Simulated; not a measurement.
Computed with DFT PBE, scalar-relativistic, plane waves, PAW. Cutoff 420 eV, Γ-centred meshes of about 0.25 Å⁻¹ or finer for metals and 0.3 Å⁻¹ for insulators (2π included), Gaussian smearing. No spin polarisation.

Temperature and zero-point effects are left out.

Two relaxed structures of Y₃TaF₂:

1. Space group P-4m2 (No. 115), tetragonal, a = 4.023 Å, c = 8.360 Å. Y on a site of symmetry 2mm has 4 F at 2.48 Å, 2 Ta at 3.39 Å, 2 Y at 3.39 Å and 8 Y at 4.02–4.06 Å; Y on a site of symmetry -4m2 has 4 Ta at 2.84 Å, 4 Y at 3.39 Å and 4 Y at 4.02 Å; Ta is surrounded by 4 Y at 2.84 Å and 4 Y at 3.39 Å; F on its first site is surrounded by 4 Y at 2.48 Å and 4 F at 2.84 Å; around F on its second site lie 4 Y at 2.48 Å and 4 F at 2.84 Å.

2. Space group P-3m1 (No. 164), trigonal, a = 3.365 Å, c = 12.098 Å. Around Y on a site of symmetry -3m lie 6 F at 2.73 Å, 6 Y at 3.37 Å and 6 Y at 4.10 Å; Y on a site of symmetry 3m is surrounded by 3 F at 2.57 Å, 3 Ta at 3.12 Å, 6 Y at 3.37 Å and 3 Y at 4.10 Å; around Ta lie 6 Y at 3.12 Å and 6 Ta at 3.37 Å; F is surrounded by 3 Y at 2.57 Å, 3 Y at 2.73 Å and 6 F at 3.37 Å.

**Question.** Which form is favoured at zero pressure, and by what margin per atom?

**Answer.** Cell 2 is lower, by 49 meV/atom. Cell 1 has space group P-4m2 (No. 115), 22.5 Å³/atom and no gap on its mesh; cell 2 has space group P-3m1 (No. 164), 19.8 Å³/atom and no gap. Counting F atoms around Ta and Y (those within 1.25 times the shortest such distance or 1.15 times the sum of covalent radii, 1.27 where that leaves under three; a plus sign parts nearer from farther groups; the shortest distance is added where it exceeds 1.18 times the sum of covalent radii; a slash parts the counts of unlike sites), cell 1 has Y 4/2+8 from 4.2 Å, Ta 2+8 from 4.2 Å and cell 2 has Y 3/6, Ta 6+6 from 4.6 Å. The denser one is the lower, and pressure would at first widen the difference. Both come from trial cells of a structure search, whose lowest cell (P-62m, 24.2 Å³/atom) lies 87 meV/atom below the lower of the two.

These runs have no spin–orbit coupling, which can matter for Ta. A magnetic state wasn't ruled out in cells without spin, among them P-4m2, P-3m1. Trial moments fell under 0.15 μB along the way in P-3m1; another start might hold them. Cells relaxed within their symmetry can be saddle points. Some types were kept out of the candidates beforehand, so the set may lack a known form.

Wall time of the runs with 6 atoms in the input, where recorded: PBE single point (4 runs), 15 to 22 s each; PBE cell relaxation (3 runs), 83 s to 2.4 min each. They ran on one thread of Intel Xeon Platinum 8375C (Ice Lake). Launch command: `dft run input.yaml --threads 1 --pin off --max-ram 2560MiB --backend cpu --events-out ev --progress --plain --runs-dir out`. This isn't a like-for-like benchmark. The hosts were shared with other jobs. The program was a development build.
